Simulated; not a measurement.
LaZn$_{2}$ in the program, settings compared

Launch command:

```bash
dft run input.yaml --threads 1 --pin off --max-ram 2560MiB --backend cpu --events-out ev --progress --plain --runs-dir out
```

Input:

```yaml
crystal:
  lattice:
    - [-2.29283, 3.676487, 3.823063]
    - [4.58566, 0.0, 0.0]
    - [2.29283, 3.676487, -3.823063]
  atoms:
    - { symbol: La, position: [0.782, 0.532, 0.718] }
    - { symbol: La, position: [0.218, 0.468, 0.282] }
    - { symbol: Zn, position: [0.22, 0.166, 0.888] }
    - { symbol: Zn, position: [0.612, 0.166, 0.28] }
    - { symbol: Zn, position: [0.78, 0.834, 0.112] }
    - { symbol: Zn, position: [0.388, 0.834, 0.72] }
  symmetry: { tolerance: 0.0003 }
kpoints:
  mp_grid: { grid: [5, 5, 5], shift: [0, 0, 0] }
magnetization:
  spin_polarized: false
scf:
  occupations: { method: fermi_dirac }
hamiltonian:
  pseudopotentials: { kind: paw }
  xc: r2scan
basis:
  ecutwfc: 500
output:
  forces: true
  stress: true
  eigenvalues: true
  write_density: true
  write_potential: true
  elf: true
  volumetric_format: npy
```

Origin of the cell: a known structure type with other elements, at an estimated volume, so it need not be a known compound.

The smearing width isn't typed, so it takes its default of 0.1 eV.

Output of this run (shortened):

```
Pseudopotentials: kind: paw
Pseudopotential: La, paw, valence charge 11, recommended cutoff 500 eV (meta_gga), La.paw
Pseudopotential: Zn, paw, valence charge 12, recommended cutoff 500 eV (meta_gga), Zn.paw
Functional definition: r2SCAN
  exchange = r2scan_x(k0 = k0, k1 = k1, a1 = a1)
  correlation = r2scan_c
Crystal: 6 atoms, lattice volume = 128.907 Å³
Basis set: ecut = 500 eV, 3301 PW (Γ), exchange–correlation on 180×144×180 points (64 copies of the dense FFT grid, shifted against one another)
Bands: 42, of which v1, the nominal top of the filled ones, is band 35 counted from 1 (34 counted from 0)
Symmetry: 8 space group operations
Space group: Imma (ITA 74), of the structure as read, at distance tolerance 1.5e-3 Å
[… 7 lines left out …]
Initial density: superposition of atomic densities (neutral atoms: chi_scale 0, normalization atom), corrected by the library's trained network
Functional: x = r2scan, c = r2scan; τ floored in thin density (d = 2e-4 eV/Å³)
SCF iter   1: F=—  HF=-25834.405660 eV  Δρ=1.78e-2  dr2=4.07e-1  dr2_τ=9.54e-3
SCF iter   2: F=—  HF=-25834.483810 eV  Δρ=5.00e-3  dr2=7.53e-2  dr2_τ=1.58e-3
SCF iter   3: F=—  HF=-25834.464478 eV  Δρ=4.23e-3  dr2=5.39e-2  dr2_τ=3.10e-4
SCF iter   4: F=—  HF=-25834.454808 eV  Δρ=1.41e-3  dr2=2.90e-3  dr2_τ=5.55e-5
SCF iter   5: F=—  HF=-25834.455802 eV  Δρ=5.46e-4  dr2=8.85e-4  dr2_τ=4.32e-6
SCF iter   6: F=—  HF=-25834.455870 eV  Δρ=1.35e-4  dr2=2.00e-5  dr2_τ=4.84e-7
SCF iter   7: F=—  HF=-25834.455852 eV  Δρ=8.21e-5  dr2=1.42e-5  dr2_τ=1.71e-7
SCF iter   8: F=—  HF=-25834.455857 eV  Δρ=1.89e-5  dr2=8.89e-7  dr2_τ=6.62e-9
SCF iter   9: F=—  HF=-25834.455857 eV  Δρ=7.64e-6  dr2=1.38e-7  dr2_τ=4.49e-10
SCF iter  10: F=-25834.455857 eV  HF=-25834.455857 eV  Δρ=1.36e-6  dr2=3.99e-9  dr2_τ=3.04e-11
SCF 1 converged in 10 iterations: F = -25834.455857 eV  dr2 = 3.99e-9
SCF converged after 10 iterations
Free energy (F): -25834.455857 eV
Harris-Foulkes:  -25834.455857 eV  (|F-HF|=2.45e-9)
Internal energy: -25834.301246 eV  (E = F + TS)
E sigma→0 (E₀):  -25834.378552 eV
Entropy (-TS):   -0.154611 eV (-25.769 meV/atom)
Fermi energy:    11.347596 eV
--- Per-component energies (eV) ---
  E_band       = 125.176942
  E_kinetic    = 910.113618
  E_local      = -7601.295089  (includes V_loc(G=0)·N_el)
  E_nonlocal   = 2631.957958
  E_hartree    = 3211.274504
  E_xc         = -765.827487
  E_vxc        = -544.729007  (∫ρ·V_xc dr)
  E_paw        = -18249.447348  (= ΣΔE_a)
  E_vpaw       = -1723.213610  (= ΣTr[D̂ρ^β])
  E_aug_tail   = -0.000153  (compensation charges beyond the density's cutoff)
  E_vtau       = 29.793703  (kinetic-family band-sum trace: ∫τ·v_τ [+ j·A + Jᵃ·Aᵃ] dr)
  E_ewald      = -5970.483799
  E_core_change = -0.593450  (= ΣΔE_core)
  E_smearing   = -0.154611  (= −TS)
  Σ components = -25834.455857   (vs F -25834.455857, Δ=0.00e0)
--- Forces (eV/Å), atoms counted from 1 ---
  atom   1  La     0.000000    -0.000000     0.045273
  atom   2  La     0.000000     0.000000    -0.045273
  atom   3  Zn     0.000000     0.057939    -0.016866
  atom   4  Zn     0.000000    -0.057939    -0.016866
  atom   5  Zn     0.000000    -0.057939     0.016866
  atom   6  Zn     0.000000     0.057939     0.016866
  max |Σ_I F_I| component: 1.39e-17 eV/Å
--- Stress (GPa, compression-positive) ---
        2.404555      -0.000000      -0.000000
       -0.000000       2.789772       0.000000
       -0.000000       0.000000       2.231136
  P = ⅓ Tr σ = 2.4752 GPa (24.752 kbar)
```

The same input was run again with these changes:

1. `scf.mixing.preconditioner` default → ldos
2. `magnetization` { spin_polarized: false } → { spin_polarized: true } (starts: small); typed moments: La1 0.2, La2 0.2, Zn3 0.2, Zn4 0.2, Zn5 0.2, Zn6 0.2
3. `scf.algorithm` default → direct_min
4. `hamiltonian.xc` r2scan → pbe; `kpoints.mp_grid.shift` [0, 0, 0] → [0.5, 0.5, 0.5]

| run | end | SCF iterations | P (GPa) | max force component (eV/Å) | moment (μB) | ΔE(σ→0) (meV/atom) |
| --- | --- | --- | --- | --- | --- | --- |
| base | converged | 10 | 2.48 | 0.058 | – | 0 |
| 1 | converged | 8 | 2.47 | 0.058 | – | 0.00 |
| 2 | converged | 18 | 2.48 | 0.058 | 0.00 | 0.00 |
| 3 | converged | 8 | 2.48 | 0.058 | – | 0.00 |
| 4 | converged | 8 | 3.56 | 0.170 | – | – |

Energies are compared only where functional, datasets, charge and starting cell are the same.

Caveats of the base run: no spin-orbit coupling, though heavy elements are present; the k mesh is coarse if the cell is a metal.

Run 2: a starting moment was lost.
Run 4: the k mesh keeps only part of the crystal's symmetry.

The base run took 20 s on 1 thread of Intel(R) Xeon(R) 6975P-C (Granite Rapids) (shared host), peak memory 0.88 GiB, from the program's own first density.
